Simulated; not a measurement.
# SiSe2

```
Si Se
1.0
     0.00000    3.18458    3.18458
     3.18458    0.00000    3.18458
     3.18458    3.18458    0.00000
Si Se
1 2
Cartesian
  0.0000 0.0000 0.0000
  1.5923 1.5923 1.5923
  4.7769 4.7769 4.7769
```

Atoms are numbered in the order listed.

The cell was built from the fluorite type and relaxed in the same program, and has space group Fm-3m; it needn't be a known or the stable phase.

Levels of theory: DFT, PBE, all-electron LAPW, scalar-relativistic; DFT, PBE, PAW with the program's default frozen-core files, scalar-relativistic.

For LAPW: a Γ-centred 11×11×11 k mesh, Fermi–Dirac smearing of 0.03 eV, basis error target 1 meV/atom, no spin polarisation. PAW takes a cutoff of 420 eV at this cell. The runs share mesh, smearing and spin set-up. Values come from LAPW unless marked.

```yaml
Band_gap: "none: bands cross the Fermi level, a metal"
Density_of_states_at_the_Fermi_level_0.2_eV_bin: 2.75 states/eV per cell
Löwdin_charges_with_0.20_e_of_the_cell_spilling_out_of_the_atomic_basis_so_their_sizes_and_signs_hang_on_that_basis: Si1 0.21, Se2 0.00 e
Bader_charges_from_the_PAW_run: Si1 +0.77, Se2 -0.38 e
Volume_per_atom: 145.3 bohr³
Pressure_at_this_cell: 0.02 GPa
```

Of two timed runs behind this (inputs of 3 atoms), the shorter took 7.7 s of wall time and the longer 10 s, on one thread (processor not recorded). The program was a development build.
